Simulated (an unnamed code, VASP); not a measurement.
# GaN (generalised stacking fault on (001) of GaN (basal glide set)) in two plane-wave programs, part 2 of 3

One calculation is typed for both programs; each brings its own data sets. How far apart do they land? The cell is taken from a series of runs on this material, whose earlier steps may have relaxed, scaled, displaced or heated it; both programs get it as it stands.

VASP 6.6.1 and the unnamed code.

So far: Set-up; VASP: single point, r2SCAN, pair 1.

## 2. VASP: single point, r2SCAN, pair 1 (continued)

Level of this step: r2SCAN; plane waves and PAW (N, Ga_d) (VASP).

Numbers of over 12 decimals in the logs are rounded to 6 here.

From OUTCAR (step 2):

```text
ion  position               nearest neighbor table
   1  0.315  0.685  0.272-  16 1.85  16 1.85   9 1.95  16 2.35
   2  0.974  0.026  0.395-  10 1.96   9 1.97   9 1.97   9 1.97
   3  0.299  0.701  0.520-  11 1.96  10 1.97  10 1.97  10 1.97
   4  0.957  0.043  0.645-  12 1.96  11 1.97  11 1.97  11 1.97
   5  0.282  0.718  0.769-  13 1.96  12 1.97  12 1.97  12 1.97
   6  0.940  0.060  0.894-  14 1.96  13 1.97  13 1.97  13 1.97
   7  0.265  0.735  0.019-  15 1.97  14 1.97  14 1.97  14 1.97
   8  0.924  0.076  0.143-  16 1.96  15 1.97  15 1.97  15 1.97
   9  0.309  0.691  0.365-   1 1.95   2 1.97   2 1.97   2 1.97
  10  0.967  0.033  0.489-   2 1.96   3 1.97   3 1.97   3 1.97
  11  0.292  0.708  0.614-   3 1.96   4 1.97   4 1.97   4 1.97
  12  0.951  0.049  0.738-   4 1.96   5 1.97   5 1.97   5 1.97
  13  0.276  0.724  0.863-   5 1.96   6 1.97   6 1.97   6 1.97
  14  0.934  0.066  0.988-   6 1.96   7 1.97   7 1.97   7 1.97
  15  0.259  0.741  0.112-   7 1.97   8 1.97   8 1.97   8 1.97
  16  0.918  0.082  0.237-   1 1.85   1 1.85   8 1.96   1 2.35

  LATTYP: Found a base centered monoclinic cell.
 ALAT       =     5.5772027003
 B/A-ratio  =     0.5773500828
 C/A-ratio  =     3.7587476613
 COS(beta)  =    -0.0177364834

 Subroutine GETGRP returns: Found  2 space group operations
 (whereof  2 operations were pure point group operations)

The static configuration has the point symmetry C_1h.

 Found     13 irreducible k-points:

   k-points           NKPTS =     13   k-points in BZ     NKDIM =     13   number of bands    NBANDS=     89

   dimension x,y,z NGX =    28 NGY =   28 NGZ =  168
   dimension x,y,z NGXF=    56 NGYF=   56 NGZF=  336

   ENCUT  =  580.0 eV  42.63 Ry    6.53 a.u.   6.32  6.32 41.17*2*pi/ulx,y,z

   NELECT =     144.0000    total number of electrons

 k-points in reciprocal lattice and weights: Automatic mesh
   0.00000000  0.00000000  0.00000000       0.028
   0.16666667  0.00000000 -0.00000000       0.111
   0.33333333  0.00000000  0.00000000       0.111
   0.50000000  0.00000000  0.00000000       0.056
   0.16666667  0.16666667  0.00000000       0.056
   0.33333333  0.16666667 -0.00000000       0.111
   0.50000000  0.16666667  0.00000000       0.111
  -0.33333333  0.16666667  0.00000000       0.111
  -0.16666667  0.16666667  0.00000000       0.056
   0.33333333  0.33333333  0.00000000       0.056
   0.50000000  0.33333333  0.00000000       0.111
  -0.33333333  0.33333333  0.00000000       0.056
   0.50000000  0.50000000 -0.00000000       0.028

 average (electrostatic) potential at core
       1 -65.0440       2 -65.0580       3 -65.1328       4 -65.2018       5 -65.2679
       6 -65.3360       7 -65.4078       8 -65.5066       9 -68.4107      10 -68.4800
      11 -68.5509      12 -68.6175      13 -68.6849      14 -68.7558      15 -68.8388
      16 -68.6847

 E-fermi :   5.9493

 k-point     1 :       0.0000    0.0000    0.0000
  band No.  band energies     occupation
    ...
     68       4.5637      2.00000
     69       4.6970      2.00000
     70       4.7132      2.00000
     71       4.7663      2.00000
     72       5.1846      2.00000
     73       6.8269      0.00000
     74       8.0111      0.00000
     75       8.1106      0.00000
     76       9.1582      0.00000
     77       9.2554      0.00000
    ...

 k-point     2 :       0.1667    0.0000   -0.0000
  band No.  band energies     occupation
    ...
     68       4.0478      2.00000
     69       4.2480      2.00000
     70       4.3986      2.00000
     71       4.4501      2.00000
     72       4.8280      2.00000
     73       8.3668      0.00000
     74       8.9471      0.00000
     75       9.0820      0.00000
     76      10.1384      0.00000
     77      10.2334      0.00000
    ...

 k-point     3 :       0.3333    0.0000    0.0000
  band No.  band energies     occupation
    ...
     68       3.5417      2.00000
     69       3.6377      2.00000
     70       3.6877      2.00000
     71       3.8917      2.00000
     72       4.3076      2.00000
     73       9.3651      0.00000
     74       9.5242      0.00000
     75       9.8636      0.00000
     76       9.9654      0.00000
     77      10.0661      0.00000
    ...

  Total       -5.5918344     -4.2310069     -4.4528575      1.1785061      0.8357609     -1.4475677
  in kB      -47.6026914    -36.0181120    -37.9067027     10.0324973      7.1147441    -12.3229895
  external PRESSURE =     -40.5091687 kB  Pullay stress =       0.0000000 kB

  energy-cutoff  :      580.00
  volume of cell :      188.21
      direct lattice vectors                 reciprocal lattice vectors
     3.220000000  0.000000000  0.000000000     0.310559006  0.179301442 -0.003180633
    -1.610000000  2.788600000  0.000000000     0.000000000  0.358602883  0.003180719
     0.322000000 -0.185910000 20.960000000     0.000000000  0.000000000  0.047709924

 POSITION                                       TOTAL-FORCE (eV/Angst)
 -----------------------------------------------------------------------------------
     -0.00001      1.85907      5.69127        -1.365708      0.788492     -0.038702
      3.22003     -0.00002      8.28968        -0.029931      0.017281      0.003729
      0.00005      1.85904     10.90151        -0.002740      0.001582      0.002435
      3.21991      0.00005     13.51354         0.000158     -0.000091     -0.004312
     -0.00006      1.85910     16.12558        -0.000246      0.000142     -0.007509
      3.21994      0.00003     18.73719        -0.000514      0.000297     -0.002534
     -0.32200      2.04498      0.38860        -0.003272      0.001889      0.003456
      2.89806      0.18587      2.99833         0.058242     -0.033626      0.002932
      0.00002      1.85906      7.64516        -0.042433      0.024499     -0.022463
      3.22008     -0.00005     10.25447        -0.003083      0.001780     -0.014459
      0.00005      1.85904     12.86609        -0.000735      0.000424      0.007967
      3.22000     -0.00000     15.47791        -0.000542      0.000313      0.025308
      0.00002      1.85905     18.08995        -0.001418      0.000819      0.024016
      3.22003     -0.00002     20.70177         0.003546     -0.002047      0.010546
     -0.32200      2.04497      2.35381         0.037280     -0.021524     -0.013853
      2.89807      0.18586      4.96060         1.351397     -0.780229      0.023442
 -----------------------------------------------------------------------------------
    total drift:                                0.016374     -0.009450     -0.016822

  FREE ENERGIE OF THE ION-ELECTRON SYSTEM (eV)
  ---------------------------------------------------
  free  energy   TOTEN  =      -174.7327694553 eV

  energy  without entropy=     -174.7327694553  energy(sigma->0) =     -174.73276946

 total charge
# of ion       s       p       d       tot
------------------------------------------
    1        1.233   2.535   0.000   3.769
    2        1.229   2.527   0.000   3.756
    3        1.229   2.527   0.000   3.756
    4        1.229   2.526   0.000   3.756
    5        1.229   2.526   0.000   3.756
    6        1.229   2.526   0.000   3.756
    7        1.229   2.526   0.000   3.756
    8        1.230   2.525   0.000   3.755
    9        0.747   0.846  10.177  11.769
   10        0.749   0.846  10.175  11.770
   11        0.749   0.846  10.175  11.770
   12        0.749   0.846  10.175  11.770
   13        0.749   0.846  10.175  11.770
   14        0.749   0.846  10.175  11.770
   15        0.749   0.846  10.176  11.771
   16        0.775   0.864  10.184  11.823
--------------------------------------------------
tot         15.854  27.006  81.412 124.273

[... 3 further parts left out ...]
```

The gap is read on the k-mesh alone, so it is an upper bound where the band edges lie off the mesh. The PAW data sets were made with PBE, which is usual practice but a small mismatch for other functionals.

## 3. The unnamed code: single point, r2SCAN, pair 1

The unnamed code runs on its default PAW (the set named soft_2) files.

The same cell, functional, mesh and smearing now go to the unnamed code, which takes its cutoff from its data sets.

Input file input.yaml:

```yaml
crystal:
  lattice:
    - [3.22, 0.0, 0.0]
    - [-1.61, 2.7886, 0.0]
    - [0.322, -0.18591, 20.96]
  atoms:
    - { symbol: "N", position: [0.31523, 0.68477, 0.27153] }
    - { symbol: Ga, position: [0.30902, 0.69098, 0.36475] }
    - { symbol: "N", position: [0.97364, 0.02636, 0.3955] }
    - { symbol: Ga, position: [0.9674, 0.0326, 0.48924] }
    - { symbol: "N", position: [0.29867, 0.70133, 0.52011] }
    - { symbol: Ga, position: [0.29242, 0.70758, 0.61384] }
    - { symbol: "N", position: [0.957, 0.043, 0.64473] }
    - { symbol: Ga, position: [0.95077, 0.04923, 0.73845] }
    - { symbol: "N", position: [0.28203, 0.71797, 0.76935] }
    - { symbol: Ga, position: [0.2758, 0.7242, 0.86307] }
    - { symbol: "N", position: [0.94039, 0.05961, 0.89395] }
    - { symbol: Ga, position: [0.93416, 0.06584, 0.98768] }
    - { symbol: "N", position: [0.26543, 0.73457, 0.01854] }
    - { symbol: Ga, position: [0.25918, 0.74082, 0.1123] }
    - { symbol: "N", position: [0.92381, 0.07619, 0.14305] }
    - { symbol: Ga, position: [0.91757, 0.08243, 0.23667] }
kpoints:
  mp_grid: { grid: [6, 6, 1] }
hamiltonian:
  xc: r2scan
scf:
  occupations: { method: fermi_dirac, width: 0.025 }
output:
  forces: true
```

Started as:

```bash
$ dft run input.yaml --threads 4 --pin off --max-ram 8192MiB --backend cpu --events-out ev --progress --plain --runs-dir out
```

What it wrote:

```text
Engine: dft, aarch64-unknown-linux-gnu
Pseudopotentials: kind: paw
Pseudopotential: N, paw, valence charge 5, recommended cutoff 500 eV (meta_gga), N.paw
Pseudopotential: Ga, paw, valence charge 13, recommended cutoff 500 eV (meta_gga), Ga.paw
Functional definition: r2SCAN
  parameter k0 = 0.174
  parameter k1 = 0.065
  parameter a1 = 4.9479
  exchange = r2scan_x(k0 = k0, k1 = k1, a1 = a1)
  correlation = r2scan_c
Crystal: 16 atoms, lattice volume = 188.206 Å³
Basis set: ecut = 500 eV, 4755 PW (Γ), exchange–correlation on 96×96×640 points (64 copies of the dense FFT grid, shifted against one another)
Bands: 88, of which v1, the nominal top of the filled ones, is band 72 counted from 1 (71 counted from 0)
Symmetry: 2 space group operations
Space group: Cm (ITA 8), of the structure as read, at distance tolerance 5.7e-5 Å
k-points: 13 of 36 (time reversal used)
Non-local potential: N, projectors of the file, l = 0: 2, l = 1: 2, l = 2: 1
Non-local potential: Ga, projectors of the file, l = 0: 2, l = 1: 2, l = 2: 3, l = 3: 1
PAW form: soft (Blöchl's): semilocal exchange-correlation on the pseudo side does not see the compensation charge
PAW frozen core: N, regenerated for the run's functional (the file was generated under x = pbe(κ = 0.804, μ = 0.219515), c = pbe(β = 0.066725))
PAW frozen core: Ga, regenerated for the run's functional (the file was generated under x = pbe(κ = 0.804, μ = 0.219515), c = pbe(β = 0.066725))
PAW one-centre angular grid: N, 302 points (default); XC on 160 Gauss nodes
PAW one-centre angular grid: Ga, 590 points (default); XC on 160 Gauss nodes
Initial density: superposition of atomic densities (neutral atoms: chi_scale 0, normalization atom), corrected by the library's trained network
Initial wavefunctions: pseudopotential atomic-orbital guess
Functional: x = r2scan, c = r2scan; τ floored in thin density (d = 2e-4 eV/Å³)
SCF iter   1: F=—  HF=-33410.286408 eV  |F-HF|=—  |Δ(HF+E_count)|=         —  Δρ=1.25e-2  dr2=1.20e-1  dr2_τ=7.03e-1  ethr=1.77e-3  ⟨swp⟩=6.0  Hψ=4033  notcnv=0  defer=16
preconditioner: auto → Resta (q_TF=auto, 2.609 Å⁻¹)  ε∞=4.5  [insulator: Δε(μ)=1.638 eV  Ē_g=17.385 eV  σ=0.025 eV  W_gap=1.00  n_scr=70 (ndim 8)  ℏωp=32.5 eV  f_vac=0.010  D(μ)=0.00/eV (n_scr^D=0)  ε∞_Penn≈4.5]
SCF iter   2: F=—  HF=-33410.513047 eV  |F-HF|=—  |Δ(HF+E_count)|=   2.27e-1  Δρ=5.77e-3  dr2=3.93e-2  dr2_τ=1.21e-3  ethr=8.31e-5  ⟨swp⟩=3.0  Hψ=2446  notcnv=0  defer=116
SCF iter   3: F=—  HF=-33410.510789 eV  |F-HF|=—  |Δ(HF+E_count)|=   2.26e-3  Δρ=3.60e-3  dr2=1.05e-2  dr2_τ=3.74e-4  ethr=2.73e-5  ⟨swp⟩=3.0  Hψ=1987  notcnv=0  defer=51
automatic band count: iteration 3 solves 83 bands in place of 88: the levels show a gap, and the empty bands left out lie too high to hold charge; the band table lists the bands solved (type scf.n_extra_bands for more)
SCF iter   4: F=—  HF=-33410.510807 eV  |F-HF|=—  |Δ(HF+E_count)|=   1.80e-5  Δρ=3.29e-4  dr2=1.22e-4  dr2_τ=4.02e-5  ethr=7.32e-6  ⟨swp⟩=3.0  Hψ=2056  notcnv=0  defer=51
SCF iter   5: F=—  HF=-33410.510915 eV  |F-HF|=—  |Δ(HF+E_count)|=   1.08e-4  Δρ=1.38e-4  dr2=2.25e-5  dr2_τ=2.67e-6  ethr=8.49e-8  ⟨swp⟩=2.0  Hψ=1917  notcnv=0  defer=51
SCF iter   6: F=—  HF=-33410.510976 eV  |F-HF|=—  |Δ(HF+E_count)|=   6.11e-5  Δρ=5.49e-5  dr2=6.03e-6  dr2_τ=9.01e-7  ethr=1.56e-8  ⟨swp⟩=2.0  Hψ=1997  notcnv=0  defer=51
SCF iter   7: F=—  HF=-33410.510975 eV  |F-HF|=—  |Δ(HF+E_count)|=   7.73e-7  Δρ=1.18e-5  dr2=2.35e-7  dr2_τ=2.26e-8  ethr=4.19e-9  ⟨swp⟩=2.0  Hψ=1820  notcnv=0  defer=51
SCF iter   8: F=-33410.510975 eV  HF=-33410.510976 eV  |F-HF|=4.33e-8  |Δ(HF+E_count)|=   1.57e-7  Δρ=5.58e-6  dr2=5.60e-8  dr2_τ=4.48e-9  ethr=6.94e-11  ⟨swp⟩=4.0  Hψ=3931  notcnv=0
SCF 1 converged in 8 iterations: F = -33410.510975 eV  dr2 = 5.60e-8
  greatest PAW one-centre occupation: 0.995 electrons in one spin orbital (limit 2), on the Ga atom at site 15 (counted from 0), in its partial waves of l = 2
SCF converged after 8 iterations
Free energy (F): -33410.510975 eV
Harris-Foulkes:  -33410.510976 eV  (|F-HF|=4.33e-8)
Internal energy: -33410.510975 eV  (E = F + TS)
E sigma→0 (E₀):  -33410.510975 eV
Fermi energy:    10.251088 eV
--- Per-component energies (eV) ---
  E_band       = -185.714122
  E_kinetic    = 1967.375930
  E_local      = -15851.310294  (includes V_loc(G=0)·N_el)
  E_nonlocal   = 3810.838075
  E_hartree    = 7294.443837
  E_xc         = -970.294885
  E_vxc        = -1143.702393  (∫ρ·V_xc dr)
  E_paw        = -17099.059830  (= ΣΔE_a)
  E_vpaw       = -3620.400770  (= ΣTr[D̂ρ^β])
  E_aug_tail   = -0.000156  (compensation charges beyond the density's cutoff)
  E_vtau       = 62.593697  (kinetic-family band-sum trace: ∫τ·v_τ [+ j·A + Jᵃ·Aᵃ] dr)
  E_ewald      = -12557.042577
  E_core_change = -5.461076  (= ΣΔE_core)
  E_smearing   = -0.000000  (= −TS)
  E_closure    = -0.000000  (closes the sum)
  Σ components = -33410.510975   (vs F -33410.510975, Δ=0.00e0)
--- Forces (eV/Å), atoms counted from 1 ---
  atom   1  N     -1.31977298     0.76197129    -0.04304626
  atom   2  Ga    -0.04201022     0.02425461    -0.00822295
  atom   3  N     -0.02872522     0.01658451     0.00465427
  atom   4  Ga    -0.00576186     0.00332661    -0.00137434
  atom   5  N     -0.00167480     0.00096694     0.00006449
  atom   6  Ga    -0.00177799     0.00102652     0.00615714
  atom   7  N      0.00151873    -0.00087684    -0.00843853
  atom   8  Ga    -0.00075973     0.00043863     0.01107903
  atom   9  N      0.00080477    -0.00046464    -0.01109561
  atom  10  Ga    -0.00106695     0.00061600     0.00590564
  atom  11  N      0.00095050    -0.00054877    -0.00424605
  atom  12  Ga     0.00132978    -0.00076775    -0.00096723
  atom  13  N     -0.00227764     0.00131500     0.00605855
  atom  14  Ga     0.03221704    -0.01860052    -0.01176827
  atom  15  N      0.05981677    -0.03453523     0.00932941
  atom  16  Ga     1.30719970    -0.75471210     0.04592701
  max |Σ_I F_I| component: 1.63e-5 eV/Å
```

Run time: 12 s. Hardware: 4 threads of Arm Neoverse V1, shared host; peak memory 1 GiB.

## 4. Differences

Known differences besides the potentials themselves: VASP keeps PBE cores, the unnamed code makes them for the functional; the cutoff is 500 eV in the unnamed code and 580 eV in VASP. Total energies have different zeros and are not compared.

The two programs side by side:

```
              quantity  unnamed  VASP  difference
gap on the k mesh (eV)   1.645  1.642      +0.002
```

Forces on 8 of the 16 atoms, those with the largest forces and the largest differences (eV/Å; atoms numbered as in POSCAR):

```
atom        unnamed x, y, z           VASP x, y, z
  N1  -1.320, 0.762, -0.043  -1.366, 0.788, -0.039
  N2   -0.029, 0.017, 0.005   -0.030, 0.017, 0.004
  N8   0.060, -0.035, 0.009   0.058, -0.034, 0.003
 Ga9  -0.042, 0.024, -0.008  -0.042, 0.024, -0.022
Ga12   -0.001, 0.000, 0.011   -0.001, 0.000, 0.025
Ga13   -0.001, 0.001, 0.006   -0.001, 0.001, 0.024
Ga15  0.032, -0.019, -0.012  0.037, -0.022, -0.014
Ga16   1.307, -0.755, 0.046   1.351, -0.780, 0.023
```

The forces differ by 12 meV/Å r.m.s., which is 3.8 % of the r.m.s. force of 0.321 eV/Å (both taken over all components). A gap on the mesh is an upper bound, since the band edges may lie between its points.

(Continued in part 3 of 3.)

[Lines on the potential files, build, host, timing and source positions are cut from VASP's logs without a mark.]

[Logs are printed without paths, hosts, clocks, repeated set-up lines and the standing remarks that a program may print on its own settings, such as how far it seeks lower states.]

[Hosts, paths, dates, database ids (printed as entryN), source tags and the programs' standing remarks are cut or masked in the printed files.]

[VASP runs that did not converge can be left out without a line of their own.]
